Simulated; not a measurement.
Theory: DFT PBE, scalar-relativistic, plane waves, PAW. All cells share a 420 eV cutoff and Γ-centred k meshes spaced at most about 0.3 Å⁻¹ (about 0.25 or finer for metals, 2π included). No spin polarisation.

These are static total energies at zero pressure.

Compare these two cells of Si₄P, each relaxed at this level.

A.

```xyz
5
Lattice="-3.3570 3.3570 1.6723 3.3570 -3.3570 1.6723 3.3570 3.3570 -1.6723" Properties=species:S:1:pos:R:3 pbc="T T T"
Si    0.0000    1.9274    1.6723
Si    3.3570    1.4296    0.0000
Si    1.9274    0.0000    1.6723
Si    1.4296    3.3570    0.0000
P     0.0000    0.0000    0.0000
```

B.

```xyz
5
Lattice="5.3558 -1.6927 0.0000 5.3558 1.6927 0.0000 -1.0170 0.0000 4.3743" Properties=species:S:1:pos:R:3 pbc="T T T"
Si    3.7134    0.0000    2.6775
Si    8.3631    0.0000    0.8738
Si    1.3315    0.0000    3.5005
Si    5.9812    0.0000    1.6967
P     0.0000    0.0000    0.0000
```

Question: Which would you expect to be lower, and how large is the difference?

Answer: B is lower, by 155 meV/atom. A has space group I4/mmm (No. 139), 15.1 Å³/atom and no gap on its mesh; B has space group C2/m (No. 12), 15.9 Å³/atom and no gap. Counting Si atoms around P (those within 1.25 times the shortest such distance or 1.15 times the sum of covalent radii, 1.27 where that leaves under three), A has P 8 and B has P 6. B holds Si–Si bonds in all directions (shortest 2.47 Å); in A the shortest Si–Si distance is 2.62 Å, near bonding range too. The lower one is the more open, so pressure narrows the difference. Even the lower one lies +0.26 eV/atom against the reference forms of the elements (uncorrected), so neither is stable at this level. In A, Si is surrounded by 2 P at 2.55 Å and 7 Si at 2.62–2.86 Å; P is surrounded by 8 Si at 2.55 Å. In B, Si on its first site has 4 Si at 2.47–2.57 Å and 2 P at 2.48 Å; Si on its second site has 1 P at 2.51 Å and 5 Si at 2.52–2.57 Å; P has 6 Si at 2.48–2.51 Å. Both come from invented guesses.

Cells relaxed within their symmetry can be saddle points.
